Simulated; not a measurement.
Geometry optimisation: input, command and trajectory.

```yaml
crystal:
  lattice:
    - [4.6799296546, 0.0, 0.0]
    - [-2.3399648273, 4.0529379688, 0.0]
    - [0.0, 0.0, 15.4025109821]
  atoms:
    - { symbol: In, position: [0.0, 0.0, 0.0] }
    - { symbol: Sb, position: [0.0, 0.0, 0.1875] }
    - { symbol: In, position: [0.3333333333, 0.6666666667, 0.25] }
    - { symbol: Sb, position: [0.3333333333, 0.6666666667, 0.4375] }
    - { symbol: In, position: [0.6666666667, 0.3333333333, 0.5] }
    - { symbol: Sb, position: [0.6666666667, 0.3333333333, 0.6875] }
    - { symbol: In, position: [0.3333333333, 0.6666666667, 0.75] }
    - { symbol: Sb, position: [0.3333333333, 0.6666666667, 0.9375] }
basis:
  ecutwfc: 420
kpoints:
  mp_grid: { grid: [12, 12, 3] }
hamiltonian:
  xc: pbe
scf:
  occupations: { method: gaussian, width: 0.1 }
output:
  forces: true
  stress: true
  eigenvalues: true
  populations: true
relax:
  adjacent_minimum: "off"
  f_tol: 0.01
  max_steps: 45
  cell: { stress_tol: 0.05 }
```

```bash
dft run input.yaml --threads 1 --pin off --max-ram 2560MiB --backend cpu --events-out ev --progress --plain --runs-dir out
```

These are results of DFT PBE, scalar-relativistic, plane waves, PAW, not measurements.

Of 4 frames 4 are shown, positions in Å and forces in eV/Å; the SCF threshold varies from step to step. Steps run on the plane waves of an earlier cell, with a Pulay correction in the pressure. The basis is chosen afresh for the last frame, the zero of the energies, and can be on the way; energy and pressure step there, also at an unchanged geometry. The mark taken_back stands on steps that the optimiser undid.

```xyz
8
Lattice="4.6799 0.0000 0.0000 -2.3400 4.0529 0.0000 0.0000 0.0000 15.4025" Properties=species:S:1:pos:R:3:forces:R:3 pbc="T T T" step=1 free_energy_over_end_meV_per_atom=0.23 pressure_GPa=-0.02
In    0.0000    0.0000    0.0000    0.0000    0.0000    0.0130
Sb    0.0000    0.0000    2.8880    0.0000    0.0000    0.0010
In    0.0000    2.7020    3.8506    0.0000    0.0000    0.0780
Sb    0.0000    2.7020    6.7386    0.0000    0.0000   -0.0910
In    2.3400    1.3510    7.7013    0.0000    0.0000    0.0130
Sb    2.3400    1.3510   10.5892    0.0000    0.0000    0.0010
In    0.0000    2.7020   11.5519    0.0000    0.0000    0.0780
Sb    0.0000    2.7020   14.4399    0.0000    0.0000   -0.0910
8
Lattice="4.6857 0.0000 0.0000 -2.3429 4.0579 0.0000 0.0000 0.0000 15.3515" Properties=species:S:1:pos:R:3:forces:R:3 pbc="T T T" step=2 free_energy_over_end_meV_per_atom=0.29 pressure_GPa=0.02 taken_back
In    0.0000    0.0000   -0.0034    0.0000    0.0000    0.0060
Sb    0.0000    0.0000    2.8876    0.0000    0.0000   -0.0340
In    0.0000    2.7053    3.8505    0.0000    0.0000   -0.0920
Sb    0.0000    2.7053    6.6979    0.0000    0.0000    0.1210
In    2.3429    1.3526    7.6723    0.0000    0.0000    0.0060
Sb    2.3429    1.3526   10.5634    0.0000    0.0000   -0.0340
In    0.0000    2.7053   11.5262    0.0000    0.0000   -0.0920
Sb    0.0000    2.7053   14.3737    0.0000    0.0000    0.1210
8
Lattice="4.6842 0.0000 0.0000 -2.3421 4.0567 0.0000 0.0000 0.0000 15.3684" Properties=species:S:1:pos:R:3:forces:R:3 pbc="T T T" step=3 free_energy_over_end_meV_per_atom=0.00 pressure_GPa=0.00
In    0.0000    0.0000   -0.0017    0.0000    0.0000    0.0030
Sb    0.0000    0.0000    2.8847    0.0000    0.0000    0.0000
In    0.0000    2.7044    3.8471    0.0000    0.0000    0.0050
Sb    0.0000    2.7044    6.7172    0.0000    0.0000   -0.0080
In    2.3421    1.3522    7.6825    0.0000    0.0000    0.0030
Sb    2.3421    1.3522   10.5689    0.0000    0.0000    0.0000
In    0.0000    2.7044   11.5313    0.0000    0.0000    0.0050
Sb    0.0000    2.7044   14.4014    0.0000    0.0000   -0.0080
8
Lattice="4.6842 0.0000 0.0000 -2.3421 4.0567 0.0000 0.0000 0.0000 15.3684" Properties=species:S:1:pos:R:3:forces:R:3 pbc="T T T" step=4 free_energy_over_end_meV_per_atom=0.00 pressure_GPa=0.00
In    0.0000    0.0000   -0.0017    0.0000    0.0000    0.0030
Sb    0.0000    0.0000    2.8847    0.0000    0.0000    0.0000
In    0.0000    2.7044    3.8471    0.0000    0.0000    0.0050
Sb    0.0000    2.7044    6.7172    0.0000    0.0000   -0.0080
In    2.3421    1.3522    7.6825    0.0000    0.0000    0.0030
Sb    2.3421    1.3522   10.5689    0.0000    0.0000    0.0000
In    0.0000    2.7044   11.5313    0.0000    0.0000    0.0050
Sb    0.0000    2.7044   14.4014    0.0000    0.0000   -0.0080
```

It took 5.8 min on 1 thread of Arm Neoverse V1 (shared host), peak memory 0.82 GiB.